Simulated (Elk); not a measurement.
# Doping Sn through the nuclear charge of Sn

The nuclei carry fractional charges, and the cell as many electrons: an alchemical model of alloying.

The cell is held:

```
cell (Å)
  0.0000 3.1072 3.1072
  3.1072 0.0000 3.1072
  3.1072 3.1072 0.0000
atom  nuclear charge  fractional position
  1  50.00  0.0000 0.0000 0.0000
  2  50.00  0.2500 0.2500 0.2500
```

This is a prototype cell at a chosen volume, and whether it is the ground state is a separate question.

Computed with Elk 11.2.3 (with local patches); functional PBE, scalar-relativistic. Settings: a Γ-centred 8×8×8 k mesh, Fermi–Dirac smearing of 0.054 eV, R·Kmax = 7.5, lmax = 8, sphere radii Sn 2.40 bohr, no spin polarisation. Methods: all-electron APW+lo with Dirac cores.

Spin–orbit coupling is left out of the bands (the Dirac cores keep it), which matters for the heavy atoms. The Elk basis is close to the shipped one, so empty levels can be off by a tenth of an eV or more.

Atom 1 changes charge, and the electrons follow. A fractional atom takes the basis of the next heavier element. The Sn 4s level counts as depth below the Fermi level (valence top where gapped). N(EF) comes from the interpolated density of states, gaps from the mesh and a band path.

```tsv
charges	gap (eV)	N(EF), interpolated DOS (states/eV/atom)	sphere electrons − Z, atom 1	interstitial electrons	Sn 4s (eV)
50.00 (Sn)	0.19	0	-2.196	4.392	129.75
50.25 (Sn–Sb)	0.00	0.28	-2.253	?	130.40
50.50 (Sn–Sb)	0.00	0.66	-2.306	4.510	130.49
51.00 (Sb)	0.00	0.95	-2.386	4.586	130.33
```

(1) Fill in "interstitial electrons" for the row "50.25 (Sn–Sb)".

(2) One more run of the series gave gap (eV) = 0.00, N(EF), interpolated DOS (states/eV/atom) = 0.09, sphere electrons − Z, atom 1 = -2.217, interstitial electrons = 4.412, Sn 4s (eV) = 130.22. Which charges did it have?

## Answers

(1) 4.454.

(2) 50.10 (Sn–Sb). Neighbours weren't tried against these numbers.

Cost: 5 timed runs behind this (inputs of 2 atoms) took 21 to 41 s of wall time each (median 36 s), on one thread of Arm Neoverse V1. Launch command: `OMP_NUM_THREADS=1 elk`. The hosts were shared with other jobs.
